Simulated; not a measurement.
Below is a relaxed structure of Si₃GeO₈. The cell was found from a structure generator's guess, not taken from experiment.

The calculation used DFT PBE, scalar-relativistic, plane waves, PAW. Cutoff 420 eV, Γ-centred mesh, Gaussian smearing, no spin polarisation.

```
Si Ge O
1.0
     3.02480   -3.05086    0.00000
     3.02480    3.05086    0.00000
     0.00000    0.00000    5.49396
Si Ge O
3 1 8
Direct
  0.00000 0.00000 0.00000
  0.50000 0.50000 0.75423
  0.50000 0.50000 0.24577
  0.00000 0.00000 0.50000
  0.69271 0.30729 0.00000
  0.68455 0.31545 0.50000
  0.30729 0.69271 0.00000
  0.31545 0.68455 0.50000
  0.80251 0.80251 0.76201
  0.80251 0.80251 0.23799
  0.19749 0.19749 0.76201
  0.19749 0.19749 0.23799
```

Energies over the elements count from the elements' standard structures at the same level (O₂ as a molecule), with no fitted energy shifts.

Question: Find its symmetry and describe it.

Answer: Cmmm (No. 65), with Si and Ge ordered on rutile sites. Conventional cell: a = 6.050 Å, b = 6.102 Å, c = 5.494 Å. Si on a site of symmetry mmm has 6 O at 1.77–1.87 Å; Si on a site of symmetry mm2 has 6 O at 1.79–1.83 Å; Ge is surrounded by 6 O at 1.87–1.92 Å; around O on a site of symmetry m2m lie 3 Si at 1.79–1.87 Å; 2 more sites not described.

Question: What is its formation energy per atom?

Answer: −2.319 eV/atom.

Question: Is it a metal?

Answer: No, the gap on the 6×6×4 mesh is 3.57 eV.

The last run used a 6×6×4 mesh (in the run's order of axes) for its 12-atom cell and Gaussian smearing of 0.02 eV. Kohn–Sham gaps at this level usually fall short of measured ones. Symmetry constrained the relaxation, so the result can be a saddle point. Another cell of Si3GeO8 relaxed alike, in P-4, lies 157 meV/atom lower, so this cell isn't the stable form at this level.

Wall times with 12 atoms in the input, where recorded: PBE single point, 13 s; PBE cell relaxation (3 runs), 59 s to 2.8 min each. They ran on one thread of Arm Neoverse V1. Launch command: `dft run input.yaml --threads 1 --pin off --max-ram 2560MiB --backend cpu --events-out ev --progress --plain --runs-dir out`. Each time covers all that its run computed. The hosts were shared, so the times are rough. The program was a development build.
